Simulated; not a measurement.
Input and steps of a relaxation of cell and atoms on BeTeSe₃ on the sites of NaNbO3 (No. 161) (a plane-wave code, r2SCAN+rVV10). It starts from the PBEsol relaxation's end cell.

```yaml
crystal:
  lattice:
    - [3.3190867405, 1.9162756247, 5.8568079506]
    - [-3.3190867405, 1.9162756247, 5.8568079506]
    - [0.0, -3.8325512446, 5.8568079522]
  atoms:
    - { symbol: Be, position: [0.6984525679, 0.6984525679, 0.6984525679] }
    - { symbol: Be, position: [0.1984525679, 0.1984525679, 0.1984525679] }
    - { symbol: Te, position: [0.9921443652, 0.9921443652, 0.9921443652] }
    - { symbol: Te, position: [0.4921443652, 0.4921443652, 0.4921443652] }
    - { symbol: Se, position: [0.8312441177, 0.4258619066, 0.0237980426] }
    - { symbol: Se, position: [0.0237980426, 0.8312441177, 0.4258619066] }
    - { symbol: Se, position: [0.4258619066, 0.0237980426, 0.8312441177] }
    - { symbol: Se, position: [0.9258619066, 0.3312441177, 0.5237980426] }
    - { symbol: Se, position: [0.3312441177, 0.5237980426, 0.9258619066] }
    - { symbol: Se, position: [0.5237980426, 0.9258619066, 0.3312441177] }
kpoints:
  mp_grid: { grid: [4, 4, 4] }
hamiltonian:
  xc: r2scan
  dispersion: rvv10
scf:
  occupations: { method: fermi_dirac, width: 0.03 }
relax:
  f_tol: 0.01
  cell: {}
  max_steps: 120
```

Of the 19 recorded frames of the trajectory, 15 are shown, each with positions in Å and forces in eV/Å. Some frames, the last among them, repeat a geometry solved again on a basis re-selected at its cell; pressure is positive in compression.

Step 1: energy 0.0 meV/atom from step 1, largest force component 0.160 eV/Å, pressure +1.11 GPa
```xyz
10
Lattice="3.3191 1.9163 5.8568 -3.3191 1.9163 5.8568 0.0000 -3.8326 5.8568" Properties=species:S:1:pos:R:3:forces:R:3 pbc="T T T"
Be    0.0000    0.0000   12.2721    0.0000    0.0000    0.1507
Be    0.0000    0.0000    3.4869    0.0000    0.0000    0.1507
Te    0.0000    0.0000   17.4324    0.0000    0.0000    0.1597
Te    0.0000    0.0000    8.6472    0.0000    0.0000    0.1597
Se    1.3455    2.3178    7.5020    0.0033    0.0150   -0.1035
Se   -2.6800    0.0064    7.5020   -0.0146   -0.0047   -0.1035
Se    1.3345   -2.3241    7.5020    0.0113   -0.0103   -0.1035
Se    1.9736    0.4015   10.4304   -0.0033    0.0150   -0.1035
Se   -0.6391   -1.9099   10.4304    0.0146   -0.0047   -0.1035
Se   -1.3345    1.5084   10.4304   -0.0113   -0.0103   -0.1035
```

Step 2: energy -3.9 meV/atom from step 1, largest force component 0.277 eV/Å, pressure -1.62 GPa
```xyz
10
Lattice="3.3837 1.9536 5.9688 -3.3837 1.9536 5.9688 0.0000 -3.9072 5.9688" Properties=species:S:1:pos:R:3:forces:R:3 pbc="T T T"
Be    0.0000    0.0000   12.5363    0.0000    0.0000    0.2692
Be    0.0000    0.0000    3.5832    0.0000    0.0000    0.2692
Te    0.0000    0.0000   17.8351    0.0000    0.0000    0.2773
Te    0.0000    0.0000    8.8819    0.0000    0.0000    0.2773
Se    1.3585    2.3635    7.6124    0.0616    0.0187   -0.1822
Se   -2.7261   -0.0053    7.6124   -0.0470    0.0440   -0.1822
Se    1.3676   -2.3583    7.6124   -0.0146   -0.0627   -0.1822
Se    2.0252    0.4099   10.5968   -0.0616    0.0187   -0.1822
Se   -0.6576   -1.9589   10.5968    0.0470    0.0440   -0.1822
Se   -1.3676    1.5489   10.5968    0.0146   -0.0627   -0.1822
```

Step 3: energy -6.2 meV/atom from step 1, largest force component 0.208 eV/Å, pressure -0.87 GPa
```xyz
10
Lattice="3.3695 1.9454 5.9895 -3.3695 1.9454 5.9895 0.0000 -3.8908 5.9895" Properties=species:S:1:pos:R:3:forces:R:3 pbc="T T T"
Be    0.0000    0.0000   12.6317    0.0000    0.0000    0.2084
Be    0.0000    0.0000    3.6475    0.0000    0.0000    0.2084
Te    0.0000    0.0000   17.8777    0.0000    0.0000    0.1465
Te    0.0000    0.0000    8.8935    0.0000    0.0000    0.1465
Se    1.3778    2.3321    7.6279   -0.1581    0.1364   -0.1183
Se   -2.7085    0.0272    7.6279   -0.0391   -0.2051   -0.1183
Se    1.3307   -2.3592    7.6279    0.1972    0.0688   -0.1183
Se    1.9917    0.3867   10.6226    0.1581    0.1364   -0.1183
Se   -0.6610   -1.9182   10.6226    0.0391   -0.2051   -0.1183
Se   -1.3307    1.5315   10.6226   -0.1972    0.0688   -0.1183
```

Step 4: energy -11.3 meV/atom from step 1, largest force component 0.145 eV/Å, pressure -0.24 GPa
```xyz
10
Lattice="3.3586 1.9391 6.0273 -3.3586 1.9391 6.0273 0.0000 -3.8782 6.0273" Properties=species:S:1:pos:R:3:forces:R:3 pbc="T T T"
Be    0.0000    0.0000   12.7423    0.0000    0.0000    0.1448
Be    0.0000    0.0000    3.7014    0.0000    0.0000    0.1448
Te    0.0000    0.0000   18.0153    0.0000    0.0000    0.1139
Te    0.0000    0.0000    8.9743    0.0000    0.0000    0.1139
Se    1.3546    2.3305    7.6576   -0.0883    0.0621   -0.0863
Se   -2.6956    0.0079    7.6576   -0.0096   -0.1075   -0.0863
Se    1.3410   -2.3384    7.6576    0.0979    0.0454   -0.0863
Se    2.0040    0.3914   10.6712    0.0883    0.0621   -0.0863
Se   -0.6630   -1.9312   10.6712    0.0096   -0.1075   -0.0863
Se   -1.3410    1.5398   10.6712   -0.0979    0.0454   -0.0863
```

Step 5: energy -18.2 meV/atom from step 1, largest force component 0.320 eV/Å, pressure +1.67 GPa
```xyz
10
Lattice="3.3427 1.9299 6.3004 -3.3427 1.9299 6.3004 0.0000 -3.8599 6.3004" Properties=species:S:1:pos:R:3:forces:R:3 pbc="T T T"
Be    0.0000    0.0000   13.4869    0.0000    0.0000   -0.3062
Be    0.0000    0.0000    4.0364    0.0000    0.0000   -0.3062
Te    0.0000    0.0000   18.9633    0.0000    0.0000    0.0931
Te    0.0000    0.0000    9.5128    0.0000    0.0000    0.0931
Se    1.2865    2.3165    7.9048    0.0905   -0.3176    0.0709
Se   -2.6494   -0.0441    7.9048    0.2298    0.2372    0.0709
Se    1.3629   -2.2724    7.9048   -0.3203    0.0804    0.0709
Se    2.0562    0.3866   11.0550   -0.0905   -0.3176    0.0709
Se   -0.6933   -1.9740   11.0550   -0.2298    0.2372    0.0709
Se   -1.3629    1.5875   11.0550    0.3203    0.0804    0.0709
```

Task: How does the relaxation go on, and where does it end?

Result: The middle of the trajectory is left out here.
Step 6: energy -28.6 meV/atom from step 1, largest force component 0.230 eV/Å, pressure +1.09 GPa
```xyz
10
Lattice="3.3514 1.9349 6.4105 -3.3514 1.9349 6.4105 0.0000 -3.8699 6.4105" Properties=species:S:1:pos:R:3:forces:R:3 pbc="T T T"
Be    0.0000    0.0000   13.7381    0.0000    0.0000   -0.1777
Be    0.0000    0.0000    4.1223    0.0000    0.0000   -0.1777
Te    0.0000    0.0000   19.3624    0.0000    0.0000    0.1610
Te    0.0000    0.0000    9.7466    0.0000    0.0000    0.1610
Se    1.2540    2.2799    8.0154    0.0633   -0.2286    0.0056
Se   -2.6015   -0.0539    8.0154    0.1663    0.1691    0.0056
Se    1.3475   -2.2260    8.0154   -0.2296    0.0595    0.0056
Se    2.0974    0.3450   11.2206   -0.0633   -0.2286    0.0056
Se   -0.7499   -1.9889   11.2206   -0.1663    0.1691    0.0056
Se   -1.3475    1.6439   11.2206    0.2296    0.0595    0.0056
```

Step 7: energy -50.9 meV/atom from step 1, largest force component 0.168 eV/Å, pressure +0.53 GPa
```xyz
10
Lattice="3.3657 1.9432 6.6964 -3.3657 1.9432 6.6964 0.0000 -3.8864 6.6964" Properties=species:S:1:pos:R:3:forces:R:3 pbc="T T T"
Be    0.0000    0.0000   14.4116    0.0000    0.0000   -0.0307
Be    0.0000    0.0000    4.3670    0.0000    0.0000   -0.0307
Te    0.0000    0.0000   20.4034    0.0000    0.0000   -0.0614
Te    0.0000    0.0000   10.3588    0.0000    0.0000   -0.0614
Se    1.1823    2.2005    8.2933   -0.0791   -0.1489    0.0307
Se   -2.4968   -0.0764    8.2933    0.1685    0.0060    0.0307
Se    1.3146   -2.1241    8.2933   -0.0894    0.1429    0.0307
Se    2.1835    0.2573   11.6415    0.0791   -0.1489    0.0307
Se   -0.8689   -2.0196   11.6415   -0.1685    0.0060    0.0307
Se   -1.3146    1.7623   11.6415    0.0894    0.1429    0.0307
```

Step 12: energy -89.4 meV/atom from step 1, largest force component 0.022 eV/Å, pressure -0.11 GPa
```xyz
10
Lattice="3.2526 1.8779 7.4650 -3.2526 1.8779 7.4650 0.0000 -3.7558 7.4650" Properties=species:S:1:pos:R:3:forces:R:3 pbc="T T T"
Be    0.0000    0.0000   16.3197    0.0000    0.0000    0.0003
Be    0.0000    0.0000    5.1221    0.0000    0.0000    0.0003
Te    0.0000    0.0000   22.9144    0.0000    0.0000    0.0166
Te    0.0000    0.0000   11.7169    0.0000    0.0000    0.0166
Se    0.9695    1.8709    9.1043    0.0052    0.0219   -0.0056
Se   -2.1050   -0.0958    9.1043   -0.0216   -0.0064   -0.0056
Se    1.1354   -1.7751    9.1043    0.0163   -0.0155   -0.0056
Se    2.2831   -0.0070   12.8368   -0.0052    0.0219   -0.0056
Se   -1.1476   -1.9737   12.8368    0.0216   -0.0064   -0.0056
Se   -1.1354    1.9807   12.8368   -0.0163   -0.0155   -0.0056
```

Step 13: energy -89.6 meV/atom from step 1, largest force component 0.013 eV/Å, pressure -0.07 GPa
```xyz
10
Lattice="3.2473 1.8748 7.5124 -3.2473 1.8748 7.5124 0.0000 -3.7497 7.5124" Properties=species:S:1:pos:R:3:forces:R:3 pbc="T T T"
Be    0.0000    0.0000   16.4187    0.0000    0.0000    0.0008
Be    0.0000    0.0000    5.1501    0.0000    0.0000    0.0008
Te    0.0000    0.0000   23.0656    0.0000    0.0000    0.0079
Te    0.0000    0.0000   11.7970    0.0000    0.0000    0.0079
Se    0.9667    1.8664    9.1617    0.0084    0.0097   -0.0029
Se   -2.0997   -0.0960    9.1617   -0.0126    0.0024   -0.0029
Se    1.1330   -1.7704    9.1617    0.0042   -0.0121   -0.0029
Se    2.2806   -0.0085   12.9179   -0.0084    0.0097   -0.0029
Se   -1.1477   -1.9708   12.9179    0.0126    0.0024   -0.0029
Se   -1.1330    1.9793   12.9179   -0.0042   -0.0121   -0.0029
```

Step 14: energy -89.6 meV/atom from step 1, largest force component 0.004 eV/Å, pressure 0.00 GPa
```xyz
10
Lattice="3.2455 1.8738 7.5144 -3.2455 1.8738 7.5144 0.0000 -3.7476 7.5144" Properties=species:S:1:pos:R:3:forces:R:3 pbc="T T T"
Be    0.0000    0.0000   16.4203    0.0000    0.0000   -0.0005
Be    0.0000    0.0000    5.1486    0.0000    0.0000   -0.0005
Te    0.0000    0.0000   23.0700    0.0000    0.0000    0.0036
Te    0.0000    0.0000   11.7984    0.0000    0.0000    0.0036
Se    0.9685    1.8669    9.1657   -0.0019    0.0027   -0.0010
Se   -2.1010   -0.0947    9.1657   -0.0014   -0.0029   -0.0010
Se    1.1325   -1.7722    9.1657    0.0032    0.0003   -0.0010
Se    2.2770   -0.0069   12.9229    0.0019    0.0027   -0.0010
Se   -1.1445   -1.9685   12.9229    0.0014   -0.0029   -0.0010
Se   -1.1325    1.9754   12.9229   -0.0032    0.0003   -0.0010
```

Step 15: energy -91.5 meV/atom from step 1, largest force component 0.005 eV/Å, pressure +0.11 GPa
```xyz
10
Lattice="3.2455 1.8738 7.5144 -3.2455 1.8738 7.5144 0.0000 -3.7476 7.5144" Properties=species:S:1:pos:R:3:forces:R:3 pbc="T T T"
Be    0.0000    0.0000   16.4203    0.0000    0.0000   -0.0003
Be    0.0000    0.0000    5.1486    0.0000    0.0000   -0.0003
Te    0.0000    0.0000   23.0700    0.0000    0.0000    0.0051
Te    0.0000    0.0000   11.7984    0.0000    0.0000    0.0051
Se    0.9685    1.8669    9.1657   -0.0016    0.0030   -0.0016
Se   -2.1010   -0.0947    9.1657   -0.0018   -0.0028   -0.0016
Se    1.1325   -1.7722    9.1657    0.0034   -0.0001   -0.0016
Se    2.2770   -0.0069   12.9229    0.0016    0.0030   -0.0016
Se   -1.1445   -1.9685   12.9229    0.0018   -0.0028   -0.0016
Se   -1.1325    1.9754   12.9229   -0.0034   -0.0001   -0.0016
```

Step 16: energy -91.9 meV/atom from step 1, largest force component 0.029 eV/Å, pressure +0.04 GPa
```xyz
10
Lattice="3.2439 1.8729 7.6089 -3.2439 1.8729 7.6089 0.0000 -3.7457 7.6089" Properties=species:S:1:pos:R:3:forces:R:3 pbc="T T T"
Be    0.0000    0.0000   16.6222    0.0000    0.0000   -0.0099
Be    0.0000    0.0000    5.2088    0.0000    0.0000   -0.0099
Te    0.0000    0.0000   23.3726    0.0000    0.0000   -0.0291
Te    0.0000    0.0000   11.9593    0.0000    0.0000   -0.0291
Se    0.9695    1.8675    9.2782   -0.0097   -0.0169    0.0130
Se   -2.1020   -0.0942    9.2782    0.0195    0.0001    0.0130
Se    1.1326   -1.7733    9.2782   -0.0098    0.0168    0.0130
Se    2.2745   -0.0054   13.0826    0.0097   -0.0169    0.0130
Se   -1.1419   -1.9671   13.0826   -0.0195    0.0001    0.0130
Se   -1.1326    1.9724   13.0826    0.0098    0.0168    0.0130
```

Step 17: energy -91.9 meV/atom from step 1, largest force component 0.030 eV/Å, pressure -0.01 GPa
```xyz
10
Lattice="3.2344 1.8674 7.6690 -3.2344 1.8674 7.6690 0.0000 -3.7347 7.6690" Properties=species:S:1:pos:R:3:forces:R:3 pbc="T T T"
Be    0.0000    0.0000   16.7448    0.0000    0.0000    0.0244
Be    0.0000    0.0000    5.2413    0.0000    0.0000    0.0244
Te    0.0000    0.0000   23.5615    0.0000    0.0000    0.0301
Te    0.0000    0.0000   12.0580    0.0000    0.0000    0.0301
Se    0.9608    1.8525    9.3530    0.0199    0.0142   -0.0181
Se   -2.0847   -0.0942    9.3530   -0.0222    0.0101   -0.0181
Se    1.1239   -1.7583    9.3530    0.0024   -0.0243   -0.0181
Se    2.2736   -0.0149   13.1876   -0.0199    0.0142   -0.0181
Se   -1.1497   -1.9615   13.1876    0.0222    0.0101   -0.0181
Se   -1.1239    1.9764   13.1876   -0.0024   -0.0243   -0.0181
```

Step 18: energy -91.9 meV/atom from step 1, largest force component 0.001 eV/Å, pressure 0.00 GPa
```xyz
10
Lattice="3.2387 1.8699 7.6521 -3.2387 1.8699 7.6521 0.0000 -3.7398 7.6521" Properties=species:S:1:pos:R:3:forces:R:3 pbc="T T T"
Be    0.0000    0.0000   16.7161    0.0000    0.0000   -0.0004
Be    0.0000    0.0000    5.2380    0.0000    0.0000   -0.0004
Te    0.0000    0.0000   23.5073    0.0000    0.0000    0.0009
Te    0.0000    0.0000   12.0292    0.0000    0.0000    0.0009
Se    0.9654    1.8586    9.3303   -0.0004    0.0005   -0.0002
Se   -2.0923   -0.0932    9.3303   -0.0002   -0.0006   -0.0002
Se    1.1269   -1.7654    9.3303    0.0007    0.0001   -0.0002
Se    2.2733   -0.0113   13.1564    0.0004    0.0005   -0.0002
Se   -1.1464   -1.9631   13.1564    0.0002   -0.0006   -0.0002
Se   -1.1269    1.9744   13.1564   -0.0007    0.0001   -0.0002
```

Step 19: energy -91.9 meV/atom from step 1, largest force component 0.001 eV/Å, pressure 0.00 GPa
```xyz
10
Lattice="3.2387 1.8699 7.6521 -3.2387 1.8699 7.6521 0.0000 -3.7398 7.6521" Properties=species:S:1:pos:R:3:forces:R:3 pbc="T T T"
Be    0.0000    0.0000   16.7161    0.0000    0.0000   -0.0004
Be    0.0000    0.0000    5.2380    0.0000    0.0000   -0.0004
Te    0.0000    0.0000   23.5073    0.0000    0.0000    0.0010
Te    0.0000    0.0000   12.0292    0.0000    0.0000    0.0010
Se    0.9654    1.8586    9.3303   -0.0004    0.0005   -0.0002
Se   -2.0923   -0.0932    9.3303   -0.0002   -0.0006   -0.0002
Se    1.1269   -1.7654    9.3303    0.0006    0.0001   -0.0002
Se    2.2733   -0.0113   13.1564    0.0004    0.0005   -0.0002
Se   -1.1464   -1.9631   13.1564    0.0002   -0.0006   -0.0002
Se   -1.1269    1.9744   13.1564   -0.0006    0.0001   -0.0002
```

In 17 steps the volume changed by +24.4 %; between the first SCF and the last, each on a basis chosen for its cell, the energy fell by 91.9 meV an atom. Final cell: space group R3c (No. 161), trigonal; a = 6.477 Å, c = 22.956 Å in the conventional setting, 27.81 Å³ an atom. Around Be lie 3 Se at 2.13 Å; around Te lie 3 Se at 2.54 Å; around Se lie 1 Be at 2.13 Å and 1 Te at 2.54 Å.

Command: `dft run input.yaml --threads 4 --pin off --max-ram 4608MiB --backend cpu --events-out ev --progress --plain --runs-dir out`. It took 5.4 min on 4 threads of Arm Neoverse V2, on a shared host; peak host memory 2.4 GiB.

The calculation is spin-unpolarised, and the structure need not be a phase that has been made.
